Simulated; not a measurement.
Level of theory: DFT PBE, scalar-relativistic, plane waves, PAW. Settings: cutoff 420 eV, Γ-centred meshes spaced at most about 0.3 Å⁻¹, and about 0.25 Å⁻¹ or finer for metals (2π included), Gaussian smearing. No spin polarisation.

Temperature and zero-point effects are left out.

Two forms of Sc3NbO2 were relaxed alike.

A.

```cif
data_structure
_symmetry_space_group_name_H-M 'P-3m1'
_symmetry_Int_Tables_number 164
_cell_length_a 3.1393
_cell_length_b 3.1393
_cell_length_c 10.1759
_cell_angle_alpha 90.000
_cell_angle_beta 90.000
_cell_angle_gamma 120.000
_cell_volume 86.85
loop_
_atom_site_label
_atom_site_type_symbol
_atom_site_symmetry_multiplicity
_atom_site_Wyckoff_symbol
_atom_site_fract_x
_atom_site_fract_y
_atom_site_fract_z
_atom_site_occupancy
Sc1 Sc 2 d 0.66667 0.33333 0.23909 1
Sc2 Sc 1 b 0.00000 0.00000 0.50000 1
Nb1 Nb 1 a 0.00000 0.00000 0.00000 1
O1 O 2 d 0.66667 0.33333 0.62264 1
```

B.

```cif
data_structure
_symmetry_space_group_name_H-M 'P6/mmm'
_symmetry_Int_Tables_number 191
_cell_length_a 6.1070
_cell_length_b 6.1070
_cell_length_c 2.7668
_cell_angle_alpha 90.000
_cell_angle_beta 90.000
_cell_angle_gamma 120.000
_cell_volume 89.37
loop_
_atom_site_label
_atom_site_type_symbol
_atom_site_symmetry_multiplicity
_atom_site_Wyckoff_symbol
_atom_site_fract_x
_atom_site_fract_y
_atom_site_fract_z
_atom_site_occupancy
Sc1 Sc 3 g 0.50000 0.50000 0.50000 1
Nb1 Nb 1 a 0.00000 0.00000 0.00000 1
O1 O 2 c 0.66667 0.33333 0.00000 1
```

Problem. Which form is favoured at zero pressure, and by what margin per atom?

Solution. A is lower, by 0.35 eV/atom. A has space group P-3m1 (No. 164), 14.5 Å³/atom and no gap on its mesh; B has space group P6/mmm (No. 191), 14.9 Å³/atom and no gap. Counting O atoms around Nb and Sc (those within 1.25 times the shortest such distance or 1.15 times the sum of covalent radii; a plus sign parts nearer from farther groups; the shortest distance is added where it is long for a bond; a slash parts the counts of unlike sites), A has Sc 3/6, Nb 6+6 from 4.2 Å and B has Sc 4, Nb 6 from 3.5 Å. In A, Sc on a site of symmetry 3m has 3 O at 2.29 Å, 3 Nb at 3.03 Å and 9 Sc at 3.14–3.21 Å; around Nb lie 6 Sc at 3.03 Å and 6 Nb at 3.14 Å; around O lie 6 Sc at 2.20–2.29 Å; 1 more site not described. In B, around Sc lie 4 O at 2.24 Å, 2 Sc at 2.77 Å, 4 Sc at 3.05 Å and 4 Nb at 3.35 Å; around Nb lie 2 Nb at 2.77 Å and 12 Sc at 3.35 Å; O has 6 Sc at 2.24 Å and 2 O at 2.77 Å. Both come from invented guesses. Checks on A: no imaginary mode at Γ (other wave vectors untested).

A magnetic state wasn't ruled out in cells without spin, among them P-3m1, P6/mmm. Cells relaxed within their symmetry can be saddle points.
